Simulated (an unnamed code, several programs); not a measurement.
Lu2ScN3, ordered on the rocksalt lattice (I4/mmm) with 6 atoms a cell, relaxed with PBE in the unnamed code (plane waves, PAW): the symmetry is I4/mmm (No. 139, tetragonal); a = 3.317 Å, c = 14.024 Å in the conventional setting, 12.86 Å³ an atom. Sc is surrounded by 6 N at 2.28–2.35 Å; N is surrounded by 1 Sc at 2.28 Å and 5 Lu at 2.35–2.43 Å; Lu is surrounded by 6 N at 2.30–2.43 Å; N is surrounded by 2 Lu at 2.30 Å and 4 Sc at 2.35 Å. The cell was then scaled with its shape and fractional coordinates held, which makes it stiffer than a relaxed compression. Computed, not measured; no magnetism was allowed, and whether the structure is a known phase isn't checked.

```csv
V (Å³/atom),E (meV/atom)
12.086,28.29
12.858,0.00
13.244,6.13
13.629,23.24
```

**Question.** Pass a cubic E = c₀ + c₁u + c₂u² + c₃u³, with u = V − 12.954 Å³, through these points.

**Answer.** c₀ = 0.39, c₁ = +8.139, c₂ = 41.727, c₃ = -5.3891 (meV and Å³).

**Question.** Where is the minimum, and what bulk modulus follows?

**Answer.** dE/du = 0 at u = -0.096, so V₀ = 12.86 Å³. B = V₀ d²E/dV² = 12.86 × (2c₂ + 6c₃u) = 12.86 × 86.550 = 1113 meV/Å³, and 1 meV/Å³ is 0.16022 GPa: 178 GPa. A third-order Birch-Murnaghan fit to all five points gives 12.86 Å³ and 177 GPa.

**Question.** Predict the energy and the pressure at the withheld volume, 12.472 Å³.

**Answer.** With u = -0.482: E ≈ 6.76 meV and P = −dE/dV ≈ +5.74 GPa. The run gives 6.69 meV and, from its stress, +5.72 GPa.

Run times: 5 of the runs behind this (PBE single point; inputs of 6 atoms) took 6 to 7.8 s of wall time each (median 7.4 s), on 2 threads of Arm Neoverse V2. Launch command: `dft run input.yaml --threads 2 --pin off --max-ram 3686MiB --backend cpu --events-out ev --progress --plain --runs-dir out`. The hosts were shared, so the times are rough. The unnamed code was a development build.
